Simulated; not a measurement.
## ²⁷Al NMR of the central transition in RbAlF4

Cell: a measured structure from the Crystallography Open Database (COD), its atoms then relaxed with PBE in this cell.

Space group P4/mbm (No. 127); a = 5.1250, c = 6.2830 Å.

```csv
site,Wyckoff,site symmetry,x,y,z
Rb,2c,m.mm,0.0000,0.5000,0.5000
Al,2a,4/m..,0.0000,0.0000,0.0000
F5,4g,m.2m,0.1998,0.6998,0.0000
F9,4e,4..,0.0000,0.0000,0.2824
```

One atom of each set is listed.

The numbers come from a DFT calculation (r2SCAN, plane waves and PAW, scalar-relativistic, 500 eV cutoff, Γ-centred 5×5×5 k-points, Fermi–Dirac smearing 0.01 eV).

²⁷Al has I = 5/2 and Q = 146.6 mb (Pyykkö 2018); at 28.2 T its Larmor frequency is ν₀ = 313.1 MHz. Only the quadrupole interaction is simulated: positions count from each site's isotropic chemical shift, and J coupling is left out, as are shift anisotropy and dipolar coupling, which fast spinning averages.

**Question.** What does the ²⁷Al spectrum (fast magic-angle spinning) show for each site?

**Answer.** 

| site | first shell | C_Q (MHz) | η | P_Q (MHz) | δ_QIS (ppm) | breadth (kHz) |
| --- | --- | --- | --- | --- | --- | --- |
| Al | 6 F at 1.77–1.85 Å | -9.21 | 0.00 | 9.21 | -5.19 | 3.48 |

δ_QIS = −(ν_Q²/30ν₀²)[I(I+1) − 3/4](1 + η²/3) × 10⁶ ppm with ν_Q = 3|C_Q|/[2I(2I−1)]; it falls as 1/B₀² in ppm, and the breadth as 1/B₀ in kHz.

An axis of threefold or higher order runs through Al, so V_zz lies along it and η is zero.

The largest force is 0.3 eV/Å, so the atoms aren't at the calculated equilibrium and relaxing them would move these values. With these PAW files V_zz is typically within 2 to 3 % of all-electron values, but misses above 10 % occur on Al.

Hardware: 1 thread of Arm Neoverse N1 (aarch64; 36 cores open to the job, memory cap 3.0 GiB, no GPU), a shared host with a load of 0.9 a core. Wall time 51 s, CPU time 51 s, peak memory 0.79 GiB.
